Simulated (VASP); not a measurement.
# Settings for Zn: energy difference of two geometries

Zn, P6_3/mmc (no. 194), 2 atoms in the cell. LDA, energy difference of two geometries; PAW potentials Zn (LDA set). VASP 6.6.1.

Wanted: energy difference within 0.5 meV/atom.

What the run is for: energy difference; Second geometry: last atom moved by 0.04 A along z, cell strained by -1.0% along z.

Caution: the series after EDIFF ran at its loose choice, so their scatter is partly unfinished convergence.

The series start from Plane-wave cutoff (eV): 360; Smearing width (eV): 0.1; k-point mesh: 16 × 16 × 8; Precision mode (PREC): Accurate; Electronic threshold (eV): 1e-6; Aspherical gradient terms in the spheres (LASPH): yes; Electronic algorithm: ALGO=Normal. Each series keeps the choices made before it, and each single choice may use up half of a tolerance. Times cover all steps of a run.

## Plane-wave cutoff (eV)

| Plane-wave cutoff (eV) | Energy difference (meV/atom) | Time (s) |
|---|---|---|
| 220 | -7.63 | 14 |
| 280 | -6.34 | 17 |
| 320 | -6.37 | 18 |
| 360 | -6.34 | 22 |
| 410 | -6.37 | 24 |
| 480 | -6.39 | 32 |
| 580 | -6.36 | 47 |
| 720 (reference) | -6.36 | 69 |

Chosen: 280, the loosest value from which every tighter one stays within half of the tolerance.

## Smearing width (eV)

| Smearing width (eV) | Energy difference (meV/atom) | Time (s) |
|---|---|---|
| 0.4 | -6.31 | 19 |
| 0.3 | -6.20 | 16 |
| 0.2 | -6.12 | 14 |
| 0.15 | -6.23 | 15 |
| 0.1 | -6.34 | 17 |
| 0.05 (reference) | -6.34 | 15 |

Chosen: 0.4.

These runs use the 16 × 16 × 8 mesh, and narrower widths need denser meshes.

## k-point mesh

| k-point mesh | Energy difference (meV/atom) | Time (s) |
|---|---|---|
| 5 × 5 × 3 | -10.91 | 3.6 |
| 7 × 7 × 3 | -5.94 | 3.9 |
| 8 × 8 × 4 | -8.54 | 6.3 |
| 10 × 10 × 5 | -4.95 | 8.7 |
| 13 × 13 × 6 | -5.44 | 9.7 |
| 16 × 16 × 8 | -6.31 | 19 |
| 19 × 19 × 9 | -5.98 | 22 |
| 22 × 22 × 11 (reference) | -5.52 | 30 |

Chosen: 22 × 22 × 11; the next looser run is off by more than half of the tolerance, so convergence isn't shown beyond this value.

## Precision mode (PREC)

| Precision mode (PREC) | Energy difference (meV/atom) | Time (s) |
|---|---|---|
| SingleN | -7.33 | 20 |
| Normal | -5.57 | 18 |
| Accurate (reference) | -5.52 | 30 |

Chosen: Normal.

## Electronic threshold (eV)

| Electronic threshold (eV) | Energy difference (meV/atom) |
|---|---|
| 0.001 | -5.57 |
| 0.0001 | -5.57 |
| 1e-5 | -5.57 |
| 1e-6 | -5.57 |
| 1e-7 | -5.57 |
| 1e-8 (reference) | -5.57 |

Chosen: 0.001.

## Aspherical gradient terms in the spheres (LASPH)

| Aspherical gradient terms in the spheres (LASPH) | Energy difference (meV/atom) |
|---|---|
| no | -5.57 |
| yes (reference) | -5.57 |

Chosen: no.

## Electronic algorithm

| Electronic algorithm | Energy difference (meV/atom) |
|---|---|
| ALGO=Normal | -5.57 |
| ALGO=Fast | -5.57 |
| ALGO=VeryFast | -5.57 |
| ALGO=All ISEARCH=1 | -5.57 |
| ALGO=All ISEARCH=0 | -5.57 |
| ALGO=Damped TIME=0.4 | -5.58 |
| ALGO=Damped TIME=0.1 | -5.57 |

Chosen: ALGO=All ISEARCH=1; it ran faster than the first row here, though the host's load varied.

## All choices together

| Input | Energy difference (meV/atom) | Time (s) |
|---|---|---|
| the program's defaults (naive) | -1.06 | 2.2 |
| chosen settings | -5.57 | 18 |
| reference settings throughout | -5.60 | 138 |

The chosen settings stay within the tolerance of the reference run, but the reference itself isn't shown to be converged in: k-point mesh.

## The input

INCAR:
```
SYSTEM = Zn
GGA      = CA             ! functional
ISMEAR   = 1              ! smearing method
SIGMA    = 0.4            ! smearing width, eV
LWAVE    = .FALSE.        ! write WAVECAR
LCHARG   = .FALSE.        ! write CHGCAR
ISIF     = 2              ! what is computed and relaxed
PREC     = Normal         ! precision mode
LASPH    = .FALSE.        ! aspherical terms in the spheres
LREAL    = .FALSE.        ! projectors in reciprocal space
ALGO     = All            ! electronic algorithm
EDIFF    = 0.001          ! SCF threshold, eV
NELM     = 120            ! most SCF steps
GGA_COMPAT= .FALSE.      
ENCUT    = 280            ! plane-wave cutoff, eV
KPAR     = 4            
ISEARCH  = 1             
```

KPOINTS:
```
Automatic mesh
0
Gamma
  22 22 11
  0 0 0
```

POSCAR.step1:
```
Zn
1.0
    2.6700000000      0.0000000000      0.0000000000
   -1.3350000000      2.3122878281      0.0000000000
    0.0000000000      0.0000000000      4.9660000000
Zn
2
Direct
    0.6666666667      0.3333333333      0.7500000000
    0.3333333333      0.6666666667      0.2500000000
```

POSCAR.step2:
```
Zn
1.0
    2.6700000000      0.0000000000      0.0000000000
   -1.3350000000      2.3122878281      0.0000000000
    0.0000000000      0.0000000000      4.9163400000
Zn
2
Direct
    0.6666666700      0.3333333300      0.7500000000
    0.3333333300      0.6666666700      0.2580547700
```

Commands (each step's output is kept before the next begins):
```
cat potpaw_LDA.64/Zn/POTCAR > POTCAR
cp POSCAR.step1 POSCAR
mpirun -np 4 vasp_std > vasp.out
cp POSCAR.step2 POSCAR
mpirun -np 4 vasp_std > vasp.out
```

The chosen input took VASP 6.6.1 18 s on 4 cores (AMD EPYC 7R43 (Zen 3)), a shared host.

## An input that fails: k-point groups that do not divide the ranks

VASP's message: M_divide: can not subdivide            4 nodes by           3.

Changes against the starting input:
```
- NELM = 120
- KPAR = 4
+ NELM = 80
+ KPAR = 3
```
